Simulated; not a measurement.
The calculation used DFT PBE, scalar-relativistic, plane waves, PAW. Cutoff 420 eV, Γ-centred meshes of about 0.25 Å⁻¹ or finer for metals and 0.3 Å⁻¹ for insulators (2π included), Gaussian smearing. No spin polarisation.

Temperature and zero-point effects are left out.

Two relaxed structures of CdSnO₂:

A.

```cif
data_structure
_symmetry_space_group_name_H-M 'P4mm'
_symmetry_Int_Tables_number 99
_cell_length_a 4.0219
_cell_length_b 4.0219
_cell_length_c 4.7099
_cell_angle_alpha 90.000
_cell_angle_beta 90.000
_cell_angle_gamma 90.000
_cell_volume 76.19
loop_
_atom_site_label
_atom_site_type_symbol
_atom_site_symmetry_multiplicity
_atom_site_Wyckoff_symbol
_atom_site_fract_x
_atom_site_fract_y
_atom_site_fract_z
_atom_site_occupancy
Cd1 Cd 1 a 0.00000 0.00000 0.09932 1
Sn1 Sn 1 b 0.50000 0.50000 0.68654 1
O1 O 2 c 0.50000 0.00000 0.89747 1
```

B.

```cif
data_structure
_symmetry_space_group_name_H-M 'Pmc2_1'
_symmetry_Int_Tables_number 26
_cell_length_a 4.7159
_cell_length_b 5.6059
_cell_length_c 4.7887
_cell_angle_alpha 90.000
_cell_angle_beta 90.000
_cell_angle_gamma 90.000
_cell_volume 126.60
loop_
_atom_site_label
_atom_site_type_symbol
_atom_site_symmetry_multiplicity
_atom_site_Wyckoff_symbol
_atom_site_fract_x
_atom_site_fract_y
_atom_site_fract_z
_atom_site_occupancy
Cd1 Cd 2 a 0.00000 0.78975 0.52182 1
Sn1 Sn 2 b 0.50000 0.25316 0.51696 1
O1 O 2 a 0.00000 0.21093 0.51621 1
O2 O 2 b 0.50000 0.86764 0.44501 1
```

Task: Which would you expect to be lower, and how large is the difference?

Result: They are level within the accuracy (under 1 meV/atom apart). A has space group P4mm (No. 99), 19.0 Å³/atom and a gap of 0.87 eV on its mesh; B has Cd and Sn ordered on rock salt sites, space group Pmc2_1 (No. 26), 15.8 Å³/atom and no gap. Counting O atoms around Cd and Sn (those within 1.25 times the shortest such distance or 1.15 times the sum of covalent radii, 1.27 where that leaves under three), A has Cd 4, Sn 4 and B has Cd 5, Sn 4. In A, Cd has 4 O at 2.22 Å; Sn has 4 O at 2.24 Å; O is surrounded by 2 Cd at 2.22 Å, 2 Sn at 2.24 Å and 4 O at 2.84 Å. In B, Cd is surrounded by 5 O at 2.36–2.43 Å; around Sn lie 2 O at 2.16–2.19 Å and 2 O at 2.37 Å; around O on its first site lie 3 Cd at 2.36–2.42 Å and 2 Sn at 2.37 Å; 1 more site not described. Both come from trial cells of a structure search, whose lowest cell (I4mm, 18.8 Å³/atom) lies 195 meV/atom below the lower of the two.

Weakly bound directions are ill-defined at this level, which has no dispersion term (P4mm, Pmc2_1), and this can change margins and order among such cells. Kohn–Sham gaps at this level usually fall short of measured ones. The zero gap of Pmc2_1 may come from the functional, which often closes small gaps. With atoms moved at random, A (by 195 meV/atom) fell into a lower structure. B had no clear such test and can be a saddle point. Some types were kept out of the candidates beforehand, so the set may lack a known form.

Time and hardware: 3 of the runs behind this (PBE cell relaxation; inputs of 4 to 8 atoms) took 88 s to 2.7 min of wall time each, on one thread of Intel Xeon Platinum 8259CL (Skylake/Cascade Lake). Launch command: `dft run input.yaml --threads 1 --pin off --max-ram 2560MiB --backend cpu --events-out ev --progress --plain --runs-dir out`. The hosts were shared, so the times are rough. The program was a development build.
